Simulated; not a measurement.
**Calculated ¹¹⁹Sn Mössbauer parameters for SnO at a changed volume**

Cell: a structure deposited in the COD, relaxed with PBE at fixed cell and then changed (volume scaled by 0.94, ions relaxed).

Space group Cmme (No. 67); a = 4.8979, b = 5.6032, c = 5.4465 Å.

| site | Wyckoff | site symmetry | x | y | z |
| --- | --- | --- | --- | --- | --- |
| Sn | 4g | mm2 | 0.0000 | 0.7500 | 0.2230 |
| O | 4a | 222 | 0.7500 | 0.5000 | 0.0000 |

One atom of each set is listed; the run and its k-mesh use a cell of 8 atoms with edges of 3.72, 3.72, 10.89 Å.

Level of theory: DFT, PBE, plane waves and PAW, scalar-relativistic, 420 eV cutoff, Γ-centred 8×8×3 k-points, Fermi–Dirac smearing 0.02 eV.

Isomer shifts (against SnO₂) follow from the electron density at the nucleus, δ = α(ρ − ρ₀), with α = 0.099 mm s⁻¹ a₀³ and ρ₀ = 183191.44 a₀⁻³ from a line fitted to 8 measured compounds at this level of theory (rms miss 0.12 mm/s). ΔE_Q = ½eQV_zz(1 + η²/3)^½ with Q = -0.132 b for the 23.9 keV state.

Q: Give the isomer shift and quadrupole splitting of each Sn site.

A: 

| site | atoms | first shell | ρ − ρ₀ (a₀⁻³) | δ (mm/s) | ΔE_Q (mm/s) | η |
| --- | --- | --- | --- | --- | --- | --- |
| Sn | 4 | 4 O at 2.22 Å | 27.5 | 2.72 | 1.67 | 0.26 |

The shift of Sn is typical of Sn(II), and the large splitting points to a stereochemically active lone pair.

Without spin–orbit coupling (the program notes it for Sn) the gradients can shift by some per cent, and by up to a factor of two, as the program warns. With a gap of 0.2 eV on this mesh, the gradients can still move by some per cent as the k-mesh gets denser. At this changed cell the PBE pressure is 5 GPa. The database positions were far from equilibrium, so the relaxed structure may not be the compound's real one.

The run behind this (8 atoms in its input) took 57 s on one thread of Intel Xeon 6975P-C (Granite Rapids), with a peak memory of 0.57 GiB. Command: `dft run input.yaml --threads 1 --pin off --max-ram 3072MiB --backend cpu --events-out ev --progress --plain --runs-dir out`. The host was shared, so the time is rough. The program was a development build.
